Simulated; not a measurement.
Computed with DFT PBE, scalar-relativistic, plane waves, PAW. Settings: cutoff 420 eV, Γ-centred meshes spaced at most about 0.3 Å⁻¹, and about 0.25 Å⁻¹ or finer for metals (2π included), Gaussian smearing. No spin polarisation.

Each guess is relaxed in cell and atoms at zero pressure, on a coarse mesh first where it starts far from rest and then on a converged one. The steps can't lower the symmetry of the start, but it can rise. Energies are static (0 K, no zero-point motion).

Two unrelaxed guesses for HfWS4:

A.

```yaml
crystal:
  lattice:
    - [5.69555, 0.00000, 0.00000]
    - [-2.84777, 4.93249, 0.00000]
    - [0.00000, 0.00000, 4.65385]
  atoms:
    - { symbol: Hf, position: [0.66667, 0.33333, 0.00000] }
    - { symbol: W, position: [0.00000, 0.00000, 0.00000] }
    - { symbol: S, position: [0.33333, 0.66667, 0.00000] }
    - { symbol: S, position: [0.65958, 0.82979, 0.50000] }
    - { symbol: S, position: [0.17021, 0.82979, 0.50000] }
    - { symbol: S, position: [0.17021, 0.34042, 0.50000] }
```

B.

```yaml
crystal:
  lattice:
    - [3.94730, 0.00000, 0.00000]
    - [-1.97365, 3.41846, 0.00000]
    - [0.00000, 0.00000, 8.22122]
  atoms:
    - { symbol: Hf, position: [0.00000, 0.00000, 0.50000] }
    - { symbol: W, position: [0.00000, 0.00000, 0.00000] }
    - { symbol: S, position: [0.33333, 0.66667, 0.73408] }
    - { symbol: S, position: [0.33333, 0.66667, 0.26592] }
    - { symbol: S, position: [0.66667, 0.33333, 0.73408] }
    - { symbol: S, position: [0.66667, 0.33333, 0.26592] }
```

**Question.** Do they relax into the same structure? If not, which is lower?

**Answer.** No. B ends lower, by 34 meV/atom. A: P-6m2 at 21.8 Å³/atom → P-6m2 at 18.8 Å³/atom; B: P6/mmm at 18.5 Å³/atom → P6/mmm at 15.8 Å³/atom. Counting S atoms around Hf and W (those within 1.25 times the shortest such distance or 1.15 times the sum of covalent radii, 1.27 where that leaves under three; the shortest distance is added where it exceeds 1.18 times the sum of covalent radii), the end of A has Hf 15 from 3.6 Å, W 6 and the end of B has Hf 12, W 12. End of A. Conventional cell: a = 6.344 Å, c = 3.228 Å. Hf is surrounded by 2 Hf at 3.23 Å, 15 S at 3.56–3.66 Å and 3 W at 3.66 Å; W is surrounded by 6 S at 2.39 Å, 2 W at 3.23 Å, 3 Hf at 3.66 Å and 3 S at 3.66 Å; around S on a site of symmetry -6m2 lie 6 S at 2.49 Å, 2 S at 3.23 Å, 3 W at 3.66 Å and 3 Hf at 3.66 Å; 1 more site not described. End of B. Conventional cell: a = 4.294 Å, c = 5.944 Å. Around Hf lie 12 S at 2.93 Å and 2 W at 2.97 Å; around W lie 12 S at 2.86 Å and 2 Hf at 2.97 Å; around S lie 3 S at 2.48 Å, 1 S at 2.84 Å, 3 W at 2.86 Å, 3 Hf at 2.93 Å and 1 S at 3.11 Å.

Ends held by symmetry can be saddle points. Neither end is the lowest form computed: that has space group P-3m1 (No. 164) and lies 1.43 eV/atom below the better end. Even the lowest of the cells shown lies +0.45 eV/atom against the elements. Spin–orbit coupling, which can matter for Hf and W, is left out. Some structure types and database cells were kept out of the candidates from the start, so a known form may be missing.
